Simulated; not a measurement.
# H-CC-Cl chair bilayer (AA) in a perpendicular field, part 3 of 4

What dipole does a perpendicular field induce in the H-CC-Cl chair bilayer (AA)? A positive field points along +c.

Plane-wave DFT, PBEsol-D3(BJ), built-in PAW (the session's first sound run).

So far. Step 7 (Atoms held, field 0.25 V/Å): The dipole is 0.168 e·Å, 0.113 e·Å from its value without field. Step 8 (Single point, field -0.25 V/Å): The dipole is -0.0668 e·Å, -0.122 e·Å from its value without field.

## 9. Response, atoms held

This step: plane-wave DFT, PBEsol-D3(BJ), built-in PAW; response to a field along the normal, atoms held.

The dipoles give the slope, and the difference of two potentials shows where the field is screened.

Numbers from this step:

* equivalent conductor thickness p/(ε₀AE): 13.35 Å
* distance between the outer atoms: 8.778 Å

The dipole of the cell by applied field:

```csv
applied field (V/Å),dipole of the cell (e·Å)
-0.250,-0.0668
-0.030,0.0407
0.000,0.0550
0.030,0.0690
0.150,0.124
0.250,0.168
```

Local field over the applied field, running mean. From the potentials at -0.03 and 0.03 V/Å; running mean over 2.5 Å. Local field over applied field against z:

```csv
z (Å),local field over applied field
4.5,1.00
5.0,0.999
5.5,0.997
6.0,0.988
6.5,0.959
7.0,0.882
7.5,0.739
8.0,0.551
8.5,0.345
9.0,0.158
9.5,0.0291
10.0,-0.0293
10.5,-0.0487
11.0,-0.0451
11.5,-0.0479
12.0,-0.0671
12.5,-0.0854
13.0,-0.0809
13.5,-0.0710
14.0,-0.0563
14.5,-0.0374
15.0,-0.0247
15.5,-0.0220
16.0,-0.0299
16.5,-0.0380
17.0,-0.0542
17.5,-0.0715
18.0,-0.0760
18.5,-0.0452
19.0,0.0214
19.5,0.133
20.0,0.278
20.5,0.431
21.0,0.574
21.5,0.696
22.0,0.793
22.5,0.865
```

The induced electron density oscillates, so the rows of the table below give means over windows of 0.5 Å about each position, cut where the curve ends. Its maxima inside the range that stand out by 2 % of the span (Å: e/Å³ per V/Å): 8.18: 0.00404, 11.31: 8.4e-4, 12.50: 6.4e-4, 14.58: 2.8e-4, 15.47: 2.9e-4, 16.66: 8.5e-4, 17.85: 8.4e-4. Its minima: 10.41: -7.0e-4, 11.75: -1.3e-4, 13.69: -9.3e-4, 15.03: 6.7e-6, 16.22: -7.2e-4, 17.11: -1.6e-4, 20.08: -0.00195.

Electrons, planar mean, per unit field. Table of induced electron density by z; means over each step:

```
z (Å)  induced electron density (e/Å³ per V/Å)
  4.5                                   1.9e-6
  5.0                                   5.3e-6
  5.5                                   1.6e-5
  6.0                                   5.2e-5
  6.5                                   1.8e-4
  7.0                                   5.9e-4
  7.5                                  0.00176
  8.0                                  0.00355
  8.5                                  0.00326
  9.0                                  0.00210
  9.5                                   5.6e-4
 10.0                                  -3.4e-4
 10.5                                  -6.1e-4
 11.0                                   2.7e-4
 11.5                                   2.9e-4
 12.0                                   1.3e-4
 12.5                                   5.6e-4
 13.0                                   8.7e-5
 13.5                                  -7.0e-4
 14.0                                  -6.4e-4
 14.5                                   1.4e-4
 15.0                                   6.4e-5
 15.5                                   2.4e-4
 16.0                                  -3.3e-4
 16.5                                   2.6e-4
 17.0                                   1.1e-4
 17.5                                   4.0e-4
 18.0                                   5.7e-4
 18.5                                  -4.7e-4
 19.0                                 -0.00132
 19.5                                 -0.00176
 20.0                                 -0.00193
 20.5                                 -0.00184
 21.0                                 -0.00157
 21.5                                 -0.00122
 22.0                                  -8.7e-4
 22.5                                  -5.9e-4
```

By hand: between -0.03 and 0.03 V/Å the dipole changes by 0.02829 e·Å, a slope of 0.4715 e·Å²/V. A perfect conductor of thickness t has p = ε₀AEt, so t = 180.95 × 0.4715 / 6.391 = 13.35 Å (e/ε₀ = 180.95 V·Å, A in Å²).

The induced dipole is that of a conductor 13.35 Å thick.

## 10. Field on, atoms free, field 0.1 V/Å

This step: plane-wave DFT, PBEsol-D3(BJ), built-in PAW.

Now the atoms may follow the field. A weak field makes forces of meV/Å to tens of meV/Å, so the force tolerance is set well below the usual one.

File input.yaml:

```yaml
crystal:
  lattice:
    - [2.7165330152, 0.0, 0.0]
    - [-1.3582665076, 2.3525866014, 0.0]
    - [0.0, 0.0, 26.7777622467]
  atoms:
    - { symbol: Cl, position: [0.6666666667, 0.3333333333, 0.33609978] }
    - { symbol: C, position: [0.6666666667, 0.3333333333, 0.4019497455] }
    - { symbol: C, position: [0.3333333333, 0.6666666667, 0.4191311206] }
    - { symbol: H, position: [0.3333333333, 0.6666666667, 0.4605863495] }
    - { symbol: Cl, position: [0.6666666667, 0.3333333333, 0.5393115851] }
    - { symbol: C, position: [0.6666666667, 0.3333333333, 0.6052427696] }
    - { symbol: C, position: [0.3333333333, 0.6666666667, 0.6223900171] }
    - { symbol: H, position: [0.3333333333, 0.6666666667, 0.66390022] }
kpoints:
  mp_grid: { grid: [18, 18, 1] }
hamiltonian:
  xc: pbesol
  dispersion: d3bj
scf:
  occupations: { method: fermi_dirac, width: 0.02585 }
  convergence: { dr2_threshold: 1.0e-10 }
efield:
  axis: 3
  dipole_correction: true
  ramp_position: 0.9257
  ramp_width: 0.1221
  amplitude: 0.1
relax:
  f_tol: 0.001
  max_steps: 60
output:
  write_potential: true
  write_density: true
  volumetric_format: npy
```

Launch:

```bash
$ dft run input.yaml --threads 4 --pin off --max-ram 6144MiB --backend cpu --events-out ev --progress --plain --runs-dir out
```

Numbers of over 12 decimals in the logs are rounded to 6 here.

What it wrote:

```text
[...]
Crystal: 8 atoms, lattice volume = 171.133 Å³
Basis set: ecut = 420 eV, 3383 PW (Γ), exchange–correlation on 40×40×360 points (8 copies of the dense FFT grid, shifted against one another)
Bands: 24, of which v1, the nominal top of the filled ones, is band 16 counted from 1 (15 counted from 0)
Symmetry: 6 space group operations
[...]
k-points: 37 of 324 (time reversal used)
[...]
SCF iter   1: F=—  HF=-3139.281338 eV  |F-HF|=—  |Δ(HF+E_count)|=         —  Δρ=5.94e-2  dr2=5.43e0  ethr=3.10e-3  p=0.037 e·Å  D=3.90e-2 V/Å  ΔV_dip=-1.04 eV  dr2_dipole=2.44e-2  V_vac-E_F(+/−)=5.32/4.08 eV  ⟨swp⟩=7.6  Hψ=5289  notcnv=0
[...]
SCF iter  17: F=-3137.515245 eV  HF=-3137.515245 eV  |F-HF|=5.73e-11  |Δ(HF+E_count)|=  1.48e-10  Δρ=1.02e-7  dr2=2.46e-11  ethr=1.00e-12  p=0.101 e·Å  D=1.06e-1 V/Å  ΔV_dip=-2.85 eV  dr2_dipole=2.51e-12  V_vac-E_F(+/−)=2.08/2.64 eV  ⟨swp⟩=7.1  Hψ=4434  notcnv=0
[...]
SCF 1 converged in 17 iterations: F = -3137.515245 eV  dr2 = 2.46e-11
[...]
relax step   1: F+E_penalty+E_count = -3137.51524497 eV  Δ(F+E_penalty+E_count) = +0.000e0 eV  max|allowed force component| = 6.523e-3 eV/Å  Δτ_max = 0.0000 Å  (17 SCF iters, accepted)
[...]
SCF iter  11: F=-3137.515246 eV  HF=-3137.515246 eV  |F-HF|=1.08e-10  |Δ(HF+E_count)|=  1.39e-10  Δρ=5.85e-8  dr2=2.91e-11  ethr=1.00e-12  p=0.101 e·Å  D=1.06e-1 V/Å  ΔV_dip=-2.85 eV  dr2_dipole=6.07e-12  V_vac-E_F(+/−)=2.08/2.64 eV  ⟨swp⟩=7.1  Hψ=4221  notcnv=0
[...]
SCF 2 converged in 11 iterations: F = -3137.515246 eV  dr2 = 2.91e-11
relax step   2: F+E_penalty+E_count = -3137.51524636 eV  Δ(F+E_penalty+E_count) = -1.394e-6 eV  max|allowed force component| = 4.715e-3 eV/Å  Δτ_max = 0.0020 Å  (11 SCF iters, accepted)
SCF iter   1: F=—  HF=-3137.515253 eV  |F-HF|=—  |Δ(HF+E_count)|=         —  Δρ=1.45e-4  dr2=2.29e-5  ethr=6.90e-7  p=0.101 e·Å  D=1.06e-1 V/Å  ΔV_dip=-2.85 eV  dr2_dipole=1.17e-6  V_vac-E_F(+/−)=2.08/2.64 eV  ⟨swp⟩=2.1  Hψ=2182  notcnv=0  defer=97
[...]
SCF iter  10: F=-3137.515247 eV  HF=-3137.515247 eV  |F-HF|=3.37e-11  |Δ(HF+E_count)|=  5.18e-11  Δρ=6.76e-8  dr2=1.62e-11  ethr=1.00e-12  p=0.101 e·Å  D=1.06e-1 V/Å  ΔV_dip=-2.85 eV  dr2_dipole=8.22e-12  V_vac-E_F(+/−)=2.08/2.64 eV  ⟨swp⟩=7.1  Hψ=4321  notcnv=0
[...]
SCF 3 converged in 10 iterations: F = -3137.515247 eV  dr2 = 1.62e-11
relax step   3: F+E_penalty+E_count = -3137.51524737 eV  Δ(F+E_penalty+E_count) = -1.015e-6 eV  max|allowed force component| = 2.621e-3 eV/Å  Δτ_max = 0.0009 Å  (10 SCF iters, accepted)
[...]
relax step   4: F+E_penalty+E_count = -3137.51524754 eV  Δ(F+E_penalty+E_count) = -1.667e-7 eV  max|allowed force component| = 1.372e-3 eV/Å  Δτ_max = 0.0001 Å  (6 SCF iters, accepted)
SCF iter   1: F=—  HF=-3137.515246 eV  |F-HF|=—  |Δ(HF+E_count)|=         —  Δρ=8.76e-6  dr2=1.12e-7  ethr=3.06e-9  p=0.101 e·Å  D=1.06e-1 V/Å  ΔV_dip=-2.85 eV  dr2_dipole=1.74e-10  V_vac-E_F(+/−)=2.08/2.64 eV  ⟨swp⟩=3.2  Hψ=2339  notcnv=0  defer=96
[...]
SCF iter   8: F=-3137.515248 eV  HF=-3137.515248 eV  |F-HF|=2.73e-12  |Δ(HF+E_count)|=  1.05e-11  Δρ=6.69e-8  dr2=1.45e-11  ethr=1.00e-12  p=0.101 e·Å  D=1.06e-1 V/Å  ΔV_dip=-2.85 eV  dr2_dipole=6.95e-12  V_vac-E_F(+/−)=2.08/2.64 eV  ⟨swp⟩=6.5  Hψ=3947  notcnv=0
[...]
SCF 5 converged in 8 iterations: F = -3137.515248 eV  dr2 = 1.45e-11
relax step   5: F+E_penalty+E_count = -3137.51524761 eV  Δ(F+E_penalty+E_count) = -6.534e-8 eV  max|allowed force component| = 2.287e-4 eV/Å  Δτ_max = 0.0001 Å  (8 SCF iters, accepted)
[...]
the band table was solved once a step of the walk had ended and its energy, with any forces and stress, was formed, with the checks that follow a solve (7011 applications of the Hamiltonian). They found nothing against the state; the energy, forces and stress were not computed again (output.eigenvalues in the input reference)
[...]
SCF converged after 8 iterations
Free energy (F): -3137.515248 eV
[...]
Internal energy: -3137.513856 eV  (E = F + TS)
E sigma→0 (E₀):  -3137.514552 eV
Entropy (-TS):   -0.001392 eV (-0.174 meV/atom)
Fermi energy:    2.601400 eV
Dipole field:    D = 0.106372 V/Å  (p = 0.100601 e·Å, saw-weighted, corrected)
Work function:   not extracted (applied field tilts the vacuum); planar V_es + V_field profile in the machine report
[...]
--- Forces (eV/Å), atoms counted from 1 ---
  atom   1  Cl    -0.00000000     0.00000000    -0.00003519
  atom   2  C      0.00000000    -0.00000000     0.00022873
  atom   3  C     -0.00000000     0.00000000    -0.00009814
  atom   4  H      0.00000000    -0.00000000    -0.00010086
  atom   5  Cl    -0.00000000     0.00000000     0.00003411
  atom   6  C      0.00000000    -0.00000000     0.00005423
  atom   7  C     -0.00000000     0.00000000    -0.00002548
  atom   8  H      0.00000000    -0.00000000    -0.00005685
  max |Σ_I F_I| component: 5.43e-7 eV/Å
--- Band table (eV; the first three rows and the last of 37) ---
  k-point 0: bands = [... 12 lower, 1.7424, 1.7424, 2.4961, 2.6688, 2.6688, 3.7218, 4.4016, 4.8931, ... 4 higher]
  k-point 1: bands = [... 12 lower, 1.4238, 1.6855, 2.3502, 2.5727, 2.6125, 3.7916, 4.4848, 4.9549, ... 4 higher]
  k-point 2: bands = [... 12 lower, 0.6179, 1.5179, 1.5540, 2.4467, 2.7923, 3.9394, 4.6637, 5.0435, ... 4 higher]
  k-point 36: bands = [... 12 lower, -4.1284, -3.4535, -3.1600, -2.4211, 4.8986, 6.0075, 6.3115, 7.3324, ... 4 higher]
--- Relaxed structure (5 steps of the walk, 5 accepted, 0 SCFs on fresh bases) ---
  F+E_penalty+E_count = -3137.51524761 eV   max|allowed force component| = 2.287e-4 eV/Å
  atoms:
    - { symbol: Cl, position: [0.666667, 0.333333, 0.336077] }
    - { symbol: C, position: [0.666667, 0.333333, 0.401917] }
    - { symbol: C, position: [0.333333, 0.666667, 0.419093] }
    - { symbol: H, position: [0.333333, 0.666667, 0.460548] }
    - { symbol: Cl, position: [0.666667, 0.333333, 0.539348] }
    - { symbol: C, position: [0.666667, 0.333333, 0.605273] }
    - { symbol: C, position: [0.333333, 0.666667, 0.622425] }
    - { symbol: H, position: [0.333333, 0.666667, 0.663931] }
```

It took 5.8 s on 4 threads of AMD EPYC 9R45 (Zen 5), shared host; peak memory 0.54 GiB; 21 s of CPU time.

No atom moved by 0.005 Å in the relaxation.

This step gave:

```
energy at zero smearing : -3137.5146 eV
dipole along the normal : 0.1006 e·Å
```

The relaxation took 5 steps and lowered the energy by 2.6e-6 eV; the largest force on the free atoms ends at 2.3e-4 eV/Å.

The dipole is 0.101 e·Å, 0.0456 e·Å from its value without field.

## 11. Relaxing in the field, field -0.1 V/Å

The opposite sign, again from the field-free geometry; the difference of the two cancels what relaxes without a field.

input.yaml, as its differences from that of step 10:

```diff
@@ -27,3 +27,3 @@
   ramp_width: 0.1221
-  amplitude: 0.1
+  amplitude: -0.1
 relax:
```

What it wrote:

```text
[...]
Crystal: 8 atoms, lattice volume = 171.133 Å³
Basis set: ecut = 420 eV, 3383 PW (Γ), exchange–correlation on 40×40×360 points (8 copies of the dense FFT grid, shifted against one another)
Bands: 24, of which v1, the nominal top of the filled ones, is band 16 counted from 1 (15 counted from 0)
Symmetry: 6 space group operations
[...]
k-points: 37 of 324 (time reversal used)
[...]
atoms:
    - { symbol: Cl, position: [0.666667, 0.333333, 0.336110] }
    - { symbol: C, position: [0.666667, 0.333333, 0.401965] }
    - { symbol: C, position: [0.333333, 0.666667, 0.419147] }
    - { symbol: H, position: [0.333333, 0.666667, 0.460601] }
    - { symbol: Cl, position: [0.666667, 0.333333, 0.539294] }
    - { symbol: C, position: [0.666667, 0.333333, 0.605231] }
    - { symbol: C, position: [0.333333, 0.666667, 0.622377] }
    - { symbol: H, position: [0.333333, 0.666667, 0.663885] }
[key lines of the parts left out:]
SCF converged after 10 iterations
Free energy (F): -3137.504409 eV
Fermi energy:    2.392413 eV
Dipole field:    D = 0.007559 V/Å  (p = 0.007149 e·Å, saw-weighted, corrected)
```

Elapsed: 6.1 s, on 4 threads; peak memory 0.52 GiB.

Hardly anything moved in the relaxation; the energy changed by under 0.2 meV an atom.

Numbers from this step:

* energy at zero smearing: -3137.5039 eV
* dipole along the normal: 0.007149 e·Å

The relaxation took 5 steps and lowered the energy by 6.7e-7 eV; the largest force on the free atoms ends at 6.7e-5 eV/Å.

The dipole is 0.00715 e·Å, -0.0478 e·Å from its value without field.

## 12. Response, atoms relaxed

This step: plane-wave DFT, PBEsol-D3(BJ), built-in PAW; response to a field along the normal, atoms relaxed.

The same analysis on the two relaxed runs holds the ionic part too; their mesh is coarser, so small differences from the held value can come from that.

Numbers from this step:

```yaml
equivalent_conductor_thickness_p_eps_0ae: 13.23 Å
distance_between_the_outer_atoms: 8.777 Å
```

Table of dipole of the cell by applied field:

```csv
applied field (V/Å),dipole of the cell (e·Å)
-0.1000,0.00715
0.1000,0.101
```

Local field over the applied field, running mean. From the potentials at -0.1 and 0.1 V/Å; running mean over 2.5 Å. Table of local field over applied field by z:

| z (Å) | local field over applied field |
| --- | --- |
| 4.5 | 1.00 |
| 5.0 | 1.000 |
| 5.5 | 0.997 |
| 6.0 | 0.987 |
| 6.5 | 0.954 |
| 7.0 | 0.849 |
| 7.5 | 0.713 |
| 8.0 | 0.568 |
| 8.5 | 0.365 |
| 9.0 | 0.108 |
| 9.5 | 0.00950 |
| 10.0 | 0.0573 |
| 10.5 | -0.00191 |
| 11.0 | -0.0573 |
| 11.5 | 0.0420 |
| 12.0 | 0.0197 |
| 12.5 | -0.0613 |
| 13.0 | -0.0856 |
| 13.5 | -0.0915 |
| 14.0 | -0.0927 |
| 14.5 | 0.0110 |
| 15.0 | -0.0343 |
| 15.5 | -0.102 |
| 16.0 | -0.0229 |
| 16.5 | -0.00164 |
| 17.0 | -0.113 |
| 17.5 | -0.110 |
| 18.0 | -0.0161 |
| 18.5 | -0.00183 |
| 19.0 | 0.0237 |
| 19.5 | 0.143 |
| 20.0 | 0.276 |
| 20.5 | 0.428 |
| 21.0 | 0.573 |
| 21.5 | 0.698 |
| 22.0 | 0.798 |
| 22.5 | 0.872 |

The induced electron density oscillates, so the rows of the table below give means over windows of 1 Å about each position, cut where the curve ends. Its maxima inside the range that stand out by 2 % of the span (Å: e/Å³ per V/Å): 8.3: 0.00860, 10.7: 0.00658, 12.2: -0.00129, 12.9: -0.00130, 15.0: 0.00574, 16.8: 0.00582, 17.9: 0.00315. Its minima: 9.5: -0.00272, 11.5: -0.00552, 12.5: -0.00240, 13.8: -0.00853, 16.1: -0.00678, 17.6: 0.00188, 20.1: -0.00193.

Electrons, planar mean, per unit field. Table of induced electron density by z; means over each step:

```csv
z (Å),induced electron density (e/Å³ per V/Å)
5,6.5e-6
6,6.6e-5
7,7.9e-4
8,0.00568
9,0.00204
10,9.5e-4
11,4.0e-4
12,-0.00296
13,-0.00218
14,-0.00468
15,0.00342
16,-0.00358
17,0.00408
18,0.00196
19,-0.00103
20,-0.00187
21,-0.00161
22,-9.1e-4
```

The induced dipole is that of a conductor 13.23 Å thick.

## 13. Same geometry, cutoff 420 eV, functional LDA

This step: plane-wave DFT, LDA, built-in PAW.

The geometry is kept and the functional is LDA; other changes against the main runs: SCF threshold 1.0e-10 → 1.0e-09 eV, k-mesh 24×24×1 → 12×12×1 and no dispersion term, which doesn't act on the electrons.

input.yaml, as its differences from that of step 11:

```diff
@@ -15,9 +15,8 @@
 kpoints:
-  mp_grid: { grid: [18, 18, 1] }
+  mp_grid: { grid: [12, 12, 1] }
 hamiltonian:
-  xc: pbesol
-  dispersion: d3bj
+  xc: lda
 scf:
   occupations: { method: fermi_dirac, width: 0.02585 }
-  convergence: { dr2_threshold: 1.0e-10 }
+  convergence: { dr2_threshold: 1.0e-09 }
 efield:
@@ -27,6 +26,3 @@
   ramp_width: 0.1221
-  amplitude: -0.1
-relax:
-  f_tol: 0.001
-  max_steps: 60
+  amplitude: 0.1
 output:
```

What it wrote:

```text
[...]
Crystal: 8 atoms, lattice volume = 171.133 Å³
Basis set: ecut = 420 eV, 3383 PW (Γ)
Bands: 24, of which v1, the nominal top of the filled ones, is band 16 counted from 1 (15 counted from 0)
Symmetry: 6 space group operations
[...]
k-points: 19 of 144 (time reversal used)
[...]
SCF iter   1: F=—  HF=-3090.506636 eV  |F-HF|=—  |Δ(HF+E_count)|=         —  Δρ=6.08e-2  dr2=5.84e0  ethr=3.10e-3  p=0.037 e·Å  D=3.90e-2 V/Å  ΔV_dip=-1.04 eV  dr2_dipole=2.91e-2  V_vac-E_F(+/−)=5.53/4.29 eV  ⟨swp⟩=7.8  Hψ=2748  notcnv=0
[...]
SCF iter  15: F=-3088.457558 eV  HF=-3088.457558 eV  |F-HF|=3.33e-10  |Δ(HF+E_count)|=   2.60e-9  Δρ=4.72e-7  dr2=8.39e-10  ethr=3.13e-12  p=0.099 e·Å  D=1.05e-1 V/Å  ΔV_dip=-2.81 eV  dr2_dipole=2.11e-11  V_vac-E_F(+/−)=2.33/2.86 eV  ⟨swp⟩=14.3  Hψ=1951  notcnv=0
SCF 1 converged in 15 iterations: F = -3088.457558 eV  dr2 = 8.39e-10
[...]
SCF converged after 15 iterations
Free energy (F): -3088.457558 eV
[...]
Internal energy: -3088.455336 eV  (E = F + TS)
E sigma→0 (E₀):  -3088.456447 eV
Entropy (-TS):   -0.002221 eV (-0.278 meV/atom)
Fermi energy:    2.379777 eV
Dipole field:    D = 0.105075 V/Å  (p = 0.099374 e·Å, saw-weighted, corrected)
Work function:   not extracted (applied field tilts the vacuum); planar V_es + V_field profile in the machine report
[...]
--- Band table (eV; the first three rows and the last of 19) ---
  k-point 0: bands = [... 12 lower, 1.5828, 1.5828, 2.2379, 2.4547, 2.4547, 3.5111, 4.2467, 4.8122, ... 4 higher]
  k-point 1: bands = [... 12 lower, 0.9062, 1.4556, 1.7827, 2.3289, 2.4051, 3.6439, 4.4025, 4.9097, ... 4 higher]
  k-point 2: bands = [... 12 lower, -0.5886, 0.3104, 1.1038, 1.9806, 2.8839, 3.8194, 4.5289, 5.0075, ... 4 higher]
  k-point 18: bands = [... 12 lower, -4.2931, -3.6057, -3.3769, -2.6194, 4.6660, 5.7285, 6.0584, 7.0284, ... 4 higher]
```

It took 1.2 s on 4 threads; peak memory 0.47 GiB; 4.3 s of CPU time.

Numbers from this step:

```yaml
energy_at_zero_smearing: -3088.4564 eV
dipole_along_the_normal: 0.09937 e·Å
```

The dipole is 0.0994 e·Å.

## 14. Same geometry, cutoff 420 eV, functional LDA (run 2)

The same run in the opposite field.

input.yaml, as its differences from that of step 13:

```diff
@@ -26,3 +26,3 @@
   ramp_width: 0.1221
-  amplitude: 0.1
+  amplitude: -0.1
 output:
```

What it wrote:

```text
[...]
Crystal: 8 atoms, lattice volume = 171.133 Å³
Basis set: ecut = 420 eV, 3383 PW (Γ)
Bands: 24, of which v1, the nominal top of the filled ones, is band 16 counted from 1 (15 counted from 0)
Symmetry: 6 space group operations
[...]
k-points: 19 of 144 (time reversal used)
[...]
k-point 0: bands = [... 12 lower, 1.4745, 1.4745, 2.0370, 2.2851, 2.2851, 3.2751, 3.9318, 4.4432, ... 4 higher]
  k-point 1: bands = [... 12 lower, 0.7975, 1.3472, 1.6147, 2.1593, 2.2054, 3.4237, 4.0912, 4.5489, ... 4 higher]
  k-point 2: bands = [... 12 lower, -0.6975, 0.1438, 0.9951, 1.8109, 2.6912, 3.6544, 4.4140, 4.5849, ... 4 higher]
  k-point 18: bands = [... 12 lower, -4.4023, -3.7180, -3.5417, -2.7764, 4.5533, 5.6170, 5.9163, 6.8926, ... 4 higher]
[key lines of the parts left out:]
SCF converged after 20 iterations
Free energy (F): -3088.446633 eV
Fermi energy:    2.192295 eV
Dipole field:    D = 0.009600 V/Å  (p = 0.009079 e·Å, saw-weighted, corrected)
```

Run time: 1.4 s. Hardware: 4 threads; peak memory 0.47 GiB.

The dipole is 0.00908 e·Å.

## 15. Response at this level

This step: plane-wave DFT, LDA, built-in PAW; response to a field along the normal, atoms held.

The two signs of the field give the slope at this level.

Numbers from this step:

```yaml
equivalent_conductor_thickness_p_eps_0ae: 12.78 Å
distance_between_the_outer_atoms: 8.778 Å
```

The induced dipole is that of a conductor 12.78 Å thick.

[end of part 3 of 4]

[Logs are printed without paths, hosts, clocks, repeated set-up lines and the standing remarks that a program may print on its own settings, such as how far it seeks lower states.]

[Hosts, paths, dates, database ids (printed as entryN), source tags and the programs' standing remarks are cut or masked in the printed files.]

[Maps of the electrostatic potential energy from the program leave out the sawtooth potential of an applied field or a dipole correction, so their vacuum need not be flat; planar profiles and work functions include it.]
